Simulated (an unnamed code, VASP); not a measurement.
# LiCd (LiCd in the Bh ordering) in two plane-wave programs

One calculation is typed for both programs; each brings its own data sets. How far apart do they land? The cell is generated by rule, not measured, and may not be a known phase. The cell is taken from a series of runs on this material, whose earlier steps may have relaxed, scaled, displaced or heated it; both programs get it as it stands.

Calculated with the unnamed code; plane waves, with VASP 6.6.1 beside it; PBE.

The structure was built from a prototype and need not be the compound's stable phase.

## Step 1: Starting point

Symmetry: P-6m2, No. 187, hexagonal system. The conventional cell has a = 3.118 Å, b = 3.118 Å, c = 5.092 Å, α = 90.00°, β = 90.00°, γ = 120.00°. Nearest to Cd lie 6 Cd at 3.12 Å and 6 Li at 3.12 Å. Li has 6 Li at 3.12 Å and 6 Cd at 3.12 Å nearest. Farther neighbours are not listed.

## Step 2: unnamed code: relaxation of cell and atoms, PBE

The unnamed code runs on its default PAW (the set named soft_2) files.

The relaxed volume is the usual yardstick between codes: in a stiff, nearly cubic crystal its relative difference is about their pressure difference at one cell divided by the bulk modulus.

Contents of input.yaml:

```yaml
crystal:
  lattice:
    - [3.11792, 0.0, 0.0]
    - [-1.55896, 2.7002, 0.0]
    - [0.0, 0.0, 5.09157]
  atoms:
    - { symbol: Cd, position: [0.33333333, 0.66666667, 0.25] }
    - { symbol: Li, position: [0.66666667, 0.33333333, 0.75] }
kpoints:
  mp_grid: { grid: [12, 12, 6] }
hamiltonian:
  xc: pbe
scf:
  occupations: { method: gaussian, width: 0.1 }
output:
  forces: true
  stress: true
  eigenvalues: true
  write_density: true
  write_potential: true
  elf: true
  volumetric_format: npy
relax:
  adjacent_minimum: "off"
  f_tol: 0.005
  max_steps: 80
  cell: { stress_tol: 0.05 }
```

The run is started by

```console
$ dft run input.yaml --threads 4 --pin off --max-ram 8192MiB --backend cpu --events-out ev --progress --plain --runs-dir out
```

Numbers of over 12 decimals in the logs are rounded to 6 here.

Log:

```text
Engine: dft, aarch64-unknown-linux-gnu
Pseudopotentials: kind: paw
Pseudopotential: Cd, paw, valence charge 20, recommended cutoff 420 eV (normal), Cd.paw
Pseudopotential: Li, paw, valence charge 3, recommended cutoff 420 eV (normal), Li.paw
Functional definition: PBE
  parameter kappa = 0.804
  parameter beta = 0.066725
  exchange = pbe_x(kappa = kappa, mu = beta*pi^2/3)
  correlation = pbe_c(beta = beta)
Crystal: 2 atoms, lattice volume = 42.866 Å³
Basis set: ecut = 420 eV, 833 PW (Γ), exchange–correlation on 48×48×72 points (8 copies of the dense FFT grid, shifted against one another)
Bands: 16, of which v1, the nominal top of the filled ones, is band 12 counted from 1 (11 counted from 0)
Symmetry: 12 space group operations
Space group: P-6m2 (ITA 187), of the structure as read, at distance tolerance 3.5e-5 Å
k-points: 76 of 864 (time reversal used)
Non-local potential: Cd, projectors of the file, l = 0: 3, l = 1: 2, l = 2: 2, l = 3: 1
Non-local potential: Li, projectors of the file, l = 0: 3, l = 1: 2, l = 2: 1
PAW form: soft (Blöchl's): semilocal exchange-correlation on the pseudo side does not see the compensation charge
PAW one-centre angular grid: Cd, 590 points (default); XC on 64 Gauss nodes
PAW one-centre angular grid: Li, 110 points (default); XC on 64 Gauss nodes
Initial density: superposition of atomic densities (neutral atoms: chi_scale 0, normalization atom), corrected by the library's trained network
Initial wavefunctions: pseudopotential atomic-orbital guess
Functional: x = pbe(κ = 0.804, μ = 0.219515), c = pbe(β = 0.066725)
SCF iter   1: F=—  HF=-8459.446479 eV  |F-HF|=—  |Δ(HF+E_count)|=         —  Δρ=1.02e-3  dr2=4.49e-4  ethr=1.77e-3  ⟨swp⟩=5.5  Hψ=5547  notcnv=0
preconditioner: auto → none  [metal: Δε(μ)=0.085 eV  Ē_g=12.749 eV  σ=0.100 eV  W_gap=0.39  n_scr=8 (ndim 8)  ℏωp=20.4 eV  f_vac=0.000  D(μ)=0.88/eV (n_scr^D=2)  sad-step TF]
SCF iter   2: F=—  HF=-8459.446798 eV  |F-HF|=—  |Δ(HF+E_count)|=   3.19e-4  Δρ=4.76e-4  dr2=1.49e-4  ethr=1.95e-6  ⟨swp⟩=2.1  Hψ=2290  notcnv=0
SCF iter   3: F=—  HF=-8459.446824 eV  |F-HF|=—  |Δ(HF+E_count)|=   2.55e-5  Δρ=2.87e-4  dr2=7.50e-5  ethr=6.48e-7  ⟨swp⟩=2.4  Hψ=1551  notcnv=0
SCF iter   4: F=—  HF=-8459.446805 eV  |F-HF|=—  |Δ(HF+E_count)|=   1.83e-5  Δρ=5.70e-5  dr2=1.27e-6  ethr=3.26e-7  ⟨swp⟩=2.1  Hψ=1617  notcnv=0
SCF iter   5: F=—  HF=-8459.446806 eV  |F-HF|=—  |Δ(HF+E_count)|=   9.19e-7  Δρ=1.73e-5  dr2=1.65e-7  ethr=5.54e-9  ⟨swp⟩=2.0  Hψ=1838  notcnv=0
SCF iter   6: F=-8459.446806 eV  HF=-8459.446806 eV  |F-HF|=1.95e-10  |Δ(HF+E_count)|=   3.58e-8  Δρ=1.34e-6  dr2=7.43e-10  ethr=4.35e-10  ⟨swp⟩=8.0  Hψ=6191  notcnv=0
SCF 1 converged in 6 iterations: F = -8459.446806 eV  dr2 = 7.43e-10
  greatest PAW one-centre occupation: 1.000 electrons in one spin orbital (limit 2), on the Cd atom at site 0 (counted from 0), in its partial waves of l = 0
relax step   1: F+E_penalty+E_count = -8459.44680608 eV  Δ(F+E_penalty+E_count) = +0.000e0 eV  max|allowed force component| = 4.857e-17 eV/Å  Δτ_max = 0.0000 Å  P = -1.742 GPa  Ω = 42.866 Å³  (6 SCF iters, dr2 threshold 1.00e-7 eV, accepted)
[...]
relax step   2: F+E_penalty+E_count = -8459.47920577 eV  Δ(F+E_penalty+E_count) = -3.240e-2 eV  max|allowed force component| = 2.356e-17 eV/Å  Δτ_max = 0.0000 Å  P = -0.317 GPa  Ω = 40.310 Å³  energy of the carried Pulay correction = +5.472e-4 eV  (5 SCF iters, dr2 threshold 2.00e-7 eV, accepted)
[...]
relax step   3: F+E_penalty+E_count = -8459.48067885 eV  Δ(F+E_penalty+E_count) = -1.473e-3 eV  max|allowed force component| = 8.327e-17 eV/Å  Δτ_max = 0.0000 Å  P = +0.124 GPa  Ω = 39.707 Å³  energy of the carried Pulay correction = +6.826e-4 eV  (5 SCF iters, dr2 threshold 2.00e-7 eV, accepted)
[...]
relax step   4: F+E_penalty+E_count = -8459.48071389 eV  Δ(F+E_penalty+E_count) = -3.503e-5 eV  max|allowed force component| = 5.320e-17 eV/Å  Δτ_max = 0.0000 Å  P = +0.020 GPa  Ω = 39.856 Å³  energy of the carried Pulay correction = +6.505e-4 eV  (4 SCF iters, dr2 threshold 4.22e-8 eV, accepted)
[...]
relax step   5: F+E_penalty+E_count = -8459.48005602 eV  Δ(F+E_penalty+E_count) = +6.579e-4 eV  max|allowed force component| = 5.320e-17 eV/Å  Δτ_max = 0.0000 Å  P = +0.019 GPa  Ω = 39.856 Å³  stress off target by 2.69e-2 GPa  SCF on the basis re-selected at this cell (its energy is not comparable with the rows above)  (6 SCF iters)
basis re-selected at this cell: Δ(F+E_penalty+E_count) = +6.579e-4 eV, ΔP = -0.001 GPa vs the last step (what re-selecting the basis moved, of the pressure what is left beyond the Pulay correction that the steps carried, after the strain that the cell walked since its last selection, with what the two solves' SCF thresholds leave and, on support functions, any second-order correction that the steps lacked; it is no measure of the basis error at this ecutwfc). The dense FFT grid was sized anew with the basis: this SCF ran on 24×24×32 points, the steps before it on 24×24×36, so part of this shift can come from that change (see relax.cell in the input reference). [rest of the remark cut]
SCF converged after 6 iterations
Free energy (F): -8459.480056 eV
Harris-Foulkes:  -8459.480056 eV  (|F-HF|=3.64e-12)
Internal energy: -8459.475530 eV  (E = F + TS)
E sigma→0 (E₀):  -8459.477793 eV
Entropy (-TS):   -0.004526 eV (-2.263 meV/atom)
Fermi energy:    8.354611 eV
--- Per-component energies (eV) ---
  E_band       = -582.729555
  E_kinetic    = 526.290373
  E_local      = -4070.614852  (includes V_loc(G=0)·N_el)
  E_nonlocal   = -1.662871
  E_hartree    = 1874.636600
  E_xc         = -187.632101
  E_vxc        = -235.698407  (∫ρ·V_xc dr)
  E_paw        = -4102.630787  (= ΣΔE_a)
  E_vpaw       = -550.317014  (= ΣTr[D̂ρ^β])
  E_aug_tail   = 0.000022  (compensation charges beyond the density's cutoff)
  E_ewald      = -2497.861915
  E_smearing   = -0.004526  (= −TS)
  E_closure    = 0.000000  (closes the sum)
  Σ components = -8459.480056   (vs F -8459.480056, Δ=0.00e0)
--- Forces (eV/Å), atoms counted from 1 ---
  atom   1  Cd     0.00000000    -0.00000000     0.00000000
  atom   2  Li    -0.00000000     0.00000000    -0.00000000
  max |Σ_I F_I| component: 6.01e-17 eV/Å
--- Stress (GPa, compression-positive) ---
        0.015571      -0.000000       0.000000
        0.000000       0.015571       0.000000
        0.000000       0.000000       0.026891
  P = ⅓ Tr σ = 0.0193 GPa (0.193 kbar)
--- Band table (eV; the first three rows and the last of 76) ---
  k-point 0: bands = [... 8 lower, 0.0620, 0.0620, 1.4906, 7.6101, 10.8032, 20.4559, 20.4559, 22.1705]
  k-point 1: bands = [... 8 lower, 0.0608, 0.0608, 1.6028, 6.8119, 11.9834, 20.5792, 20.5792, 21.9197]
  k-point 2: bands = [... 8 lower, 0.0582, 0.0582, 1.8736, 5.7120, 14.2891, 19.9380, 20.8459, 20.8459]
  k-point 75: bands = [... 8 lower, -0.2114, -0.0392, 9.6286, 9.6638, 9.7801, 10.2926, 11.2348, 14.6929]
--- Relaxed structure (4 steps of the walk, 4 accepted, 1 SCFs on fresh bases) ---
  F+E_penalty+E_count = -8459.48005602 eV   max|allowed force component| = 5.320e-17 eV/Å   (the final SCF, on the basis selected at the relaxed cell)
  cell:  # Å, volume = 39.8563 Å³
    - [3.105426, 0.0, 0]
    - [-1.552713, 2.689378, -3.3336013202385956e-18]
    - [0, -6.285931038276945e-18, 4.772263]
  atoms:
    - { symbol: Cd, position: [0.333333, 0.666667, 0.25] }
    - { symbol: Li, position: [0.666667, 0.333333, 0.75] }
```

Wall time 5.9 s (4 threads of Arm Neoverse V2, shared host); peak memory 0.39 GiB.

In the SCF lines HF is the Harris–Foulkes energy and dr2 the Hartree energy of the density residual, in eV; the loop may stop once dr2 is under the threshold and the program's other checks hold. Hψ counts applications of the Hamiltonian.

## Step 3: VASP: relaxation of cell and atoms, PBE

The same cell, functional, mesh and smearing now go to VASP, with its own data sets.

Lines of VASP's logs that name or quote its potential files are left out.

Contents of INCAR:

```
SYSTEM = LiCd
PREC = Accurate
ENCUT = 600
EDIFF = 1E-6
ISMEAR = 0
SIGMA = 0.1
LREAL = .FALSE.
LASPH = .TRUE.
NELM = 80
ALGO = Normal
ISIF = 3
LWAVE = .FALSE.
LCHARG = .FALSE.
GGA = PE
IBRION = 2
NSW = 100
EDIFFG = -0.005
```

Contents of POSCAR:

```
LiCd
1.0
    3.1179200000      0.0000000000      0.0000000000
   -1.5589600000      2.7002000000      0.0000000000
    0.0000000000      0.0000000000      5.0915700000
Cd Li
1 1
Direct
    0.3333333300      0.6666666700      0.2500000000
    0.6666666700      0.3333333300      0.7500000000
```

Contents of KPOINTS:

```
Automatic mesh
0
G
  12 12 6
  0 0 0
```

PAW data sets: Cd and Li_sv (PBE family, release 64).

The run is started by

```console
$ mpirun -np 1 vasp_std > vasp.out
```

Log:

```text
[banner, memory and clock lines left out]
POSCAR found type information on POSCAR CdLi
 POSCAR found :  2 types and       2 ions
 LDA part: xc-table for (Slater+PW92), standard interpolation
 POSCAR, INCAR and KPOINTS ok, starting setup
 FFT: planning ... GRIDC
 FFT: planning ... GRID_SOFT
 FFT: planning ... GRID
 WAVECAR not read
 entering main loop
N       E                     dE             d eps       ncg     rms          rms(c)
DAV:   1     0.901808262224E+02    0.90181E+02   -0.77902E+03  1672   0.145E+03
DAV:   2     0.191016191647E+01   -0.88271E+02   -0.84175E+02  1723   0.323E+02
DAV:   3    -0.313351508969E+01   -0.50437E+01   -0.49974E+01  3166   0.636E+01
DAV:   4    -0.320462815453E+01   -0.71113E-01   -0.71074E-01  1894   0.641E+00
DAV:   5    -0.320558389651E+01   -0.95574E-03   -0.95565E-03  2223   0.638E-01    0.217E+00
DAV:   6    -0.297346679249E+01    0.23212E+00   -0.61197E-01  1918   0.881E+00    0.221E+00
DAV:   7    -0.296599556554E+01    0.74712E-02   -0.20946E-02  1935   0.123E+00    0.128E+00
DAV:   8    -0.296402489191E+01    0.19707E-02   -0.43670E-03  1931   0.828E-01    0.103E-01
DAV:   9    -0.296404388596E+01   -0.18994E-04   -0.34018E-04  1903   0.175E-01    0.286E-02
DAV:  10    -0.296404872651E+01   -0.48406E-05   -0.27781E-05  1965   0.412E-02    0.106E-02
DAV:  11    -0.296405145568E+01   -0.27292E-05   -0.33074E-06  1904   0.189E-02    0.383E-03
DAV:  12    -0.296405150369E+01   -0.48017E-07   -0.14101E-07   971   0.385E-03
   1 F= -.29640515E+01 E0= -.29618255E+01  d E =-.296405E+01
[... from here on, the cycles between the ionic steps are left out ...]
   2 F= -.29855724E+01 E0= -.29836085E+01  d E =-.215209E-01
   3 F= -.29971701E+01 E0= -.29951994E+01  d E =-.331186E-01
   4 F= -.29975995E+01 E0= -.29955398E+01  d E =-.335480E-01
   5 F= -.29975988E+01 E0= -.29955568E+01  d E =-.335473E-01
   6 F= -.29984195E+01 E0= -.29962519E+01  d E =-.820693E-03
   7 F= -.29987834E+01 E0= -.29965356E+01  d E =-.118453E-02
   8 F= -.29988084E+01 E0= -.29965544E+01  d E =-.120959E-02
       N       E                     dE             d eps       ncg     rms          rms(c)
DAV:   1    -0.299935325452E+01   -0.54505E-03   -0.11786E-02  1813   0.143E+00    0.165E-01
DAV:   2    -0.299886903710E+01    0.48422E-03   -0.14178E-03  1903   0.531E-01    0.538E-02
DAV:   3    -0.299883407201E+01    0.34965E-04   -0.51488E-05  1837   0.818E-02    0.389E-02
DAV:   4    -0.299882477618E+01    0.92958E-05   -0.12199E-05  1780   0.386E-02    0.428E-03
DAV:   5    -0.299882502599E+01   -0.24980E-06   -0.13603E-06  1234   0.138E-02
   9 F= -.29988250E+01 E0= -.29965575E+01  d E =-.165993E-04
[... lines that VASP prints between these steps are left out, but for these:]
 ZBRENT: extrapolating
 ZBRENT: bracketing found
 ZBRENT: interpolating
 ZBRENT: accuracy reached
 ZBRENT: extrapolating
 reached required accuracy - stopping structural energy minimisation
```

Hardware: 1 MPI rank of an x86-64 processor (model not recorded), shared host.

Parts of OUTCAR (step 3):

```text
 ion  position               nearest neighbor table
   1  0.333  0.667  0.250-   2 3.12   2 3.12   2 3.12   2 3.12   2 3.12   2 3.12
   2  0.667  0.333  0.750-   1 3.12   1 3.12   1 3.12   1 3.12   1 3.12   1 3.12

----------------------------------------------------------------------------------------

  volume of cell :      42.8660

  direct lattice vectors                    reciprocal lattice vectors
     3.117920000  0.000000000  0.000000000     0.320726638  0.185171469  0.000000000
    -1.558960000  2.700200000  0.000000000     0.000000000  0.370342938  0.000000000
     0.000000000  0.000000000  5.091570000     0.000000000  0.000000000  0.196403074

 Following reciprocal coordinates:
            Coordinates               Weight
  0.000000  0.000000  0.000000      1.000000
  0.083333 -0.000000  0.000000      6.000000
  0.166667 -0.000000  0.000000      6.000000
  0.250000  0.000000  0.000000      6.000000
  0.333333 -0.000000  0.000000      6.000000
  0.416667  0.000000  0.000000      6.000000
  0.500000  0.000000  0.000000      3.000000
  0.083333  0.083333  0.000000      6.000000
  0.166667  0.083333  0.000000     12.000000
  0.250000  0.083333  0.000000     12.000000
  0.333333  0.083333  0.000000     12.000000
  0.416667  0.083333  0.000000     12.000000
  0.166667  0.166667  0.000000      6.000000
  0.250000  0.166667  0.000000     12.000000
  0.333333  0.166667  0.000000     12.000000
  0.416667  0.166667  0.000000      6.000000
  0.250000  0.250000  0.000000      6.000000
  0.333333  0.250000  0.000000     12.000000
  0.333333  0.333333  0.000000      2.000000
  0.000000  0.000000  0.166667      2.000000
  0.083333 -0.000000  0.166667     12.000000
  0.166667 -0.000000  0.166667     12.000000
  0.250000  0.000000  0.166667     12.000000
  0.333333 -0.000000  0.166667     12.000000
 [... further k-points ...]
[...]
band No.  band energies     occupation
      1     -44.5740      2.00000
      2      -7.2099      2.00000
      3      -7.0129      2.00000
      4      -6.8090      2.00000
      5      -6.6370      2.00000
      6      -6.5272      2.00000
      7      -4.6604      2.00000
      8       1.6388      1.98054
      9       4.4518      0.00000
     10      11.1655      0.00000
     11      11.5511      0.00000

 k-point     9 :       0.1667    0.0833    0.0000
  band No.  band energies     occupation
      1     -44.5717      2.00000
      2      -7.1637      2.00000
      3      -6.9979      2.00000
      4      -6.7751      2.00000
      5      -6.6475      2.00000
      6      -6.5598      2.00000
      7      -4.0741      2.00000
      8       2.3616      0.00000
      9       4.6767      0.00000
     10       8.8256      0.00000
     11      10.3499      0.00000

 k-point    10 :       0.2500    0.0833    0.0000
  band No.  band energies     occupation
      1     -44.5692      2.00000
      2      -7.2536      2.00000
      3      -6.9214      2.00000
      4      -6.8456      2.00000
      5      -6.5977      2.00000
      6      -6.4742      2.00000
      7      -3.1444      2.00000
      8       3.3756      0.00000
      9       4.7763      0.00000
     10       6.7302      0.00000
     11       9.4234      0.00000

 k-point    11 :       0.3333    0.0833    0.0000
  band No.  band energies     occupation
      1     -44.5670      2.00000
      2      -7.3472      2.00000
      3      -7.0387      2.00000
      4      -6.7065      2.00000
      5      -6.6304      2.00000
      6      -6.3251      2.00000
      7      -1.8800      2.00000
      8       3.5047      0.00000
      9       4.6134      0.00000
     10       6.3348      0.00000
     11       8.7065      0.00000

 [... further k-points ...]

------------------------ aborting loop because EDIFF is reached ----------------------------------------

  FORCE on cell =-STRESS in cart. coord.  units (eV):
  Direction    XX          YY          ZZ          XY          YZ          ZX
  --------------------------------------------------------------------------------------
  augment    50.50415    50.50419    50.39234    -0.00003     0.00000    -0.00000
  -------------------------------------------------------------------------------------
  Total        0.0037323      0.0037323     -0.0018712      0.0000000      0.0000000      0.0000000
  in kB        0.1501134      0.1501137     -0.0752579      0.0000000      0.0000000      0.0000000
  external PRESSURE =       0.0749897 kB  Pullay stress =       0.0000000 kB

 VOLUME and BASIS-vectors are now :
 -----------------------------------------------------------------------------
  energy-cutoff  :      600.00
  volume of cell :       39.84
      direct lattice vectors                 reciprocal lattice vectors
     3.105736215 -0.000000000  0.000000000     0.321984847  0.185897897  0.000000000
    -1.552868107  2.689648507  0.000000000     0.000000000  0.371795793 -0.000000000
    -0.000000000  0.000000000  4.768791865     0.000000000  0.000000000  0.209696717

 POSITION                                       TOTAL-FORCE (eV/Angst)
 -----------------------------------------------------------------------------------
     -0.00000      1.79310      1.19220         0.000000      0.000000      0.000000
      1.55287      0.89655      3.57659        -0.000000     -0.000000     -0.000000
 -----------------------------------------------------------------------------------
    total drift:                               -0.000003      0.000002      0.000000

  FREE ENERGIE OF THE ION-ELECTRON SYSTEM (eV)
  ---------------------------------------------------
  free  energy   TOTEN  =        -2.9988250260 eV

  energy  without entropy=       -2.9942898764  energy(sigma->0) =       -2.99655745

 reached required accuracy - stopping structural energy minimisation

[... 13 further parts left out ...]
```

## Step 4: Side by side

Known differences besides the potentials themselves: the data sets hold 23 valence electrons in the unnamed code (on its default PAW (the set named soft_2) files) and 15 in VASP; the cutoff is 420 eV in the unnamed code and 600 eV in VASP; the unnamed code adds a Pulay correction to the stress that steers its cell, VASP none. Total energies have different zeros and are not compared.

Both answers:

```
                                         quantity  unnamed  VASP  difference
                                      volume (Å³)   39.86  39.84     +0.05 %
edge a after relaxation, in the typed setting (Å)   3.105  3.106     -0.01 %
edge c after relaxation, in the typed setting (Å)   4.772  4.769     +0.07 %
```

## Step 5: Results

```json
{
  "difference in edge c after relaxation, in the typed setting (relaxation of cell and atoms, PBE)": "0.073 %"
}
```

What this shows: The difference in edge c after relaxation, in the typed setting is 0.073 % (relaxation of cell and atoms, PBE), within the 1.2 % picked in this series as the mark of a large difference, as far as the stopping tolerances let one tell. The data sets hold unlike numbers of valence electrons (23 in the unnamed code and 15 in VASP), so part of the differences may come from the potentials. How closely two codes agree says nothing of how well the functional describes the real material.

[Lines on the potential files, build, host, timing and source positions are cut from VASP's logs without a mark.]

[Logs are printed without paths, hosts, clocks, repeated set-up lines and the standing remarks that a program may print on its own settings, such as how far it seeks lower states.]

[Hosts, paths, dates, database ids (printed as entryN), source tags and the programs' standing remarks are cut or masked in the printed files.]

[VASP runs that did not converge can be left out without a line of their own.]
